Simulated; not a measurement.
Theory: DFT PBE, scalar-relativistic, plane waves, PAW. All cells share a 420 eV cutoff and Γ-centred k meshes spaced at most about 0.3 Å⁻¹ (2π included). No spin polarisation.

These are static total energies at zero pressure.

Two relaxed structures of Al3BAs4:

1.

```cif
data_structure
_symmetry_space_group_name_H-M 'P-4m2'
_symmetry_Int_Tables_number 115
_cell_length_a 3.8612
_cell_length_b 3.8612
_cell_length_c 11.2552
_cell_angle_alpha 90.000
_cell_angle_beta 90.000
_cell_angle_gamma 90.000
_cell_volume 167.81
loop_
_atom_site_label
_atom_site_type_symbol
_atom_site_symmetry_multiplicity
_atom_site_Wyckoff_symbol
_atom_site_fract_x
_atom_site_fract_y
_atom_site_fract_z
_atom_site_occupancy
Al1 Al 2 e 0.00000 0.00000 0.73500 1
Al2 Al 1 b 0.50000 0.50000 0.00000 1
B1 B 1 c 0.50000 0.50000 0.50000 1
As1 As 2 g 0.50000 0.00000 0.86738 1
As2 As 2 g 0.50000 0.00000 0.39931 1
```

2.

```cif
data_structure
_symmetry_space_group_name_H-M 'P3m1'
_symmetry_Int_Tables_number 156
_cell_length_a 3.8819
_cell_length_b 3.8819
_cell_length_c 12.9625
_cell_angle_alpha 90.000
_cell_angle_beta 90.000
_cell_angle_gamma 120.000
_cell_volume 169.16
loop_
_atom_site_label
_atom_site_type_symbol
_atom_site_symmetry_multiplicity
_atom_site_Wyckoff_symbol
_atom_site_fract_x
_atom_site_fract_y
_atom_site_fract_z
_atom_site_occupancy
Al1 Al 1 c 0.66667 0.33333 0.01173 1
Al2 Al 1 c 0.66667 0.33333 0.48968 1
Al3 Al 1 a 0.00000 0.00000 0.75063 1
B1 B 1 a 0.00000 0.00000 0.25599 1
As1 As 1 c 0.66667 0.33333 0.20463 1
As2 As 1 c 0.66667 0.33333 0.67991 1
As3 As 1 a 0.00000 0.00000 0.41840 1
As4 As 1 a 0.00000 0.00000 0.94103 1
```

Problem. Which would you expect to be lower, and how large is the difference?

Solution. Cell 1 is lower, by 24 meV/atom. Cell 1 has Al and B ordered on zinc blende sites, space group P-4m2 (No. 115), 21.0 Å³/atom and a gap of 0.89 eV on its mesh; cell 2 has Al and B ordered on wurtzite sites, space group P3m1 (No. 156), 21.1 Å³/atom and a gap of 0.15 eV. Counting As atoms around Al and B (those within 1.25 times the shortest such distance or 1.15 times the sum of covalent radii; a plus sign parts nearer from farther groups), cell 1 has Al 4, B 4 and cell 2 has Al 4, B 1+3. In cell 1, Al on a site of symmetry 2mm has 4 As at 2.44–2.45 Å; B is surrounded by 4 As at 2.24 Å; around As on its first site lie 4 Al at 2.44 Å; 2 more sites not described. In cell 2, Al on its first site has 4 As at 2.42–2.50 Å; B is surrounded by 1 As at 2.11 Å and 3 As at 2.34 Å; As on its first site has 3 B at 2.34 Å and 1 Al at 2.50 Å; 5 more sites not described. Both come from invented guesses. Shaken at random and relaxed again, cell 1 came back. The lowest form computed isn't among them: it has Al and B ordered on zinc blende sites, space group P-43m (No. 215), 20.9 Å³/atom and lies 16 meV/atom below the best shown.

Kohn–Sham gaps at this level usually fall short of measured ones. Cells without such a test can be saddle points. Some types were kept out of the candidates beforehand, so the set may lack a known form.
